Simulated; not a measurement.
Method: DFT PBE, scalar-relativistic, plane waves, PAW. All cells share a 420 eV cutoff and Γ-centred k meshes spaced about 0.3 Å⁻¹ or finer (0.25 for metals, 2π included). No spin polarisation.

These are static total energies at zero pressure.

Two forms of AlIn₇ were relaxed alike.

A.

```xyz
8
Lattice="3.3281 0.0000 0.0000 -1.6641 2.8823 0.0000 0.0000 0.0000 22.0460" Properties=species:S:1:pos:R:3 pbc="T T T"
Al    0.0000    0.0000    0.0000
In    0.0000    1.9215   19.5982
In    0.0000    0.0000   16.7409
In    0.0000    1.9215    2.4478
In    0.0000    0.0000    5.3051
In    0.0000    1.9215   13.8735
In    0.0000    0.0000   11.0230
In    0.0000    1.9215    8.1725
```

B.

```xyz
8
Lattice="3.2346 0.0000 0.0000 0.0000 3.2346 0.0000 0.0000 0.0000 20.0948" Properties=species:S:1:pos:R:3 pbc="T T T"
Al    0.0000    0.0000    0.0000
In    1.6173    1.6173    7.4403
In    0.0000    0.0000   10.0474
In    1.6173    1.6173   12.6545
In    1.6173    1.6173   17.9343
In    0.0000    0.0000   15.2900
In    1.6173    1.6173    2.1605
In    0.0000    0.0000    4.8049
```

**Question.** Which would you expect to be lower, and how large is the difference?

**Answer.** B is lower, by 8 meV/atom. A has Al and In ordered on hcp sites, space group P-6m2 (No. 187), 26.4 Å³/atom and no gap on its mesh; B has Al and In ordered on fcc sites, space group P4/mmm (No. 123), 26.3 Å³/atom and no gap. Even the lower one lies +0.05 eV/atom against the reference forms of the elements (uncorrected), so neither is stable at this level. In A, Al is surrounded by 6 In at 3.11 Å and 6 Al at 3.33 Å; around In on a site of symmetry 3m lie 3 Al at 3.11 Å and 9 In at 3.33–3.44 Å; In on a second site of symmetry 3m has 12 In at 3.33–3.45 Å; 2 more sites not described. In B, around Al lie 8 In at 3.15 Å and 4 Al at 3.23 Å; around In on a site of symmetry 4mm lie 4 In at 3.23 Å and 8 In at 3.47–3.49 Å; around In on a site of symmetry 4/mmm lie 4 In at 3.23 Å and 8 In at 3.47 Å; 2 more sites not described. Both come from trial cells of a structure search, whose lowest cell (P4/nmm, 26.1 Å³/atom) lies 19 meV/atom below the lower of the two.

The k mesh leaves some 4 meV/atom of noise in the energy of each metallic cell. With atoms moved at random, A ended within 5 meV/atom of its own energy, in a cell of lower symmetry. Other cells relaxed within their symmetry can be saddle points. Some structure types and database cells were kept out of the candidates from the start, so a known form may be missing.

Time and hardware: 3 of the runs behind this (PBE cell relaxation; inputs of 8 to 16 atoms) needed 7.1 to 20 min of wall time each, on one thread of AMD EPYC (Zen 3). Launch command: `dft run input.yaml --threads 1 --pin off --max-ram 2560MiB --backend cpu --events-out ev --progress --plain --runs-dir out`. The hosts were shared with other jobs. The program was a development build.
